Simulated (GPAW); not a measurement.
Write an ASE script for GPAW 26.7.0 that does the following.

| Item | Value |
| --- | --- |
| Task | band structure |
| Functional | PBEsol |
| Potentials or basis | PAW data sets generated in the run's folder for this functional |
| Cutoff | 800 eV |
| Basis | pw |
| k mesh | 8 × 8 × 7 |
| Occupations | fermi-dirac, width 0.05 eV |
| Spin | no spin polarisation |
| Maxiter | 150 |
| Band path | GMKGALHA,LM,KH |
| Band points | 60 |

The system is CuO.

```
Cu O
1.0
     2.83633    0.00000    0.00000
    -1.41816    2.45633    0.00000
     0.00000    0.00000    2.76811
Cu O
1 1
Direct
  0.00000 0.00000 0.00000
  0.66667 0.33333 0.50000
```

Measurements of this composition are mostly on another form, of space group No. 15.

The input as run:

run.py

```python
from ase import Atoms
from ase.dft.bandgap import bandgap
from ase.io import write
from ase.units import GPa
from gpaw import GPAW, PW, setup_paths

setup_paths.insert(0, '.')

atoms = Atoms(['Cu', 'O'],
              cell=[[2.8363251093, 0.0, 0.0],
                    [-1.4181625547, 2.4563295981, 0.0],
                    [0.0, 0.0, 2.76811278]],
              scaled_positions=[[0.0, 0.0, 0.0],
                                [0.6666666667, 0.3333333333, 0.5]],
              pbc=True)

calc = GPAW(mode=PW(800),
            xc='PBEsol',
            kpts={'size': (8, 8, 7), 'gamma': True},
            occupations={'name': 'fermi-dirac', 'width': 0.05},
            nbands=19,
            convergence={'density': 1e-05, 'energy': 1e-05},
            maxiter=150,
            txt='gpaw.txt')
atoms.calc = calc
energy = atoms.get_potential_energy()
forces = atoms.get_forces()
stress = atoms.get_stress()
calc.write('gs.gpw')
write('result.traj', atoms)
print(f'Energy: {energy:.6f} eV')
print('Forces (eV/A):')
print(forces.round(4))
print('Stress (GPa):', (stress / GPa).round(3))
print('Fermi level:', round(calc.get_fermi_level(), 4), 'eV')
print(f'Gap: {bandgap(calc)[0]:.4f} eV, direct: {bandgap(calc, direct=True)[0]:.4f} eV')

path = atoms.cell.bandpath('GMKGALHA,LM,KH', npoints=60, eps=1e-4)
bs_calc = calc.fixed_density(kpts=path, symmetry='off', nbands=27,
                             convergence={'bands': 'CBM+6.0', 'eigenstates': 1e-6}, txt='bands.txt')
bs = bs_calc.band_structure()
bs.write('bs.json')
print(f'Gap on the path: {bandgap(bs_calc)[0]:.4f} eV')
```

Potentials or basis: PAW data sets generated in the run's folder for this functional, pw.

Run with:

```bash
$ gpaw-setup -f PBEsol Cu O
$ OMP_NUM_THREADS=1 python run.py
```

It gave:

- Pressure: -7.7 GPa
- Band gap along the path: none (metal or under the smearing width)

Caveat: with this Cu data set, volumes or pressures lay over 1.5 % or 2 GPa off other programs in two to four cells of ten; an odd number of electrons without spin polarisation forces a metal; a magnetic or distorted state may lie lower; the run has no spin polarisation; semilocal functionals often make such compounds metallic where correlation or magnetic order opens a gap, which also shifts bond lengths.

Wall time 51 s on 1 thread of Intel(R) Xeon(R) Platinum 8259CL CPU @ 2.50GHz (Skylake/Cascade Lake), on a shared host, peak memory 0.21 GiB.
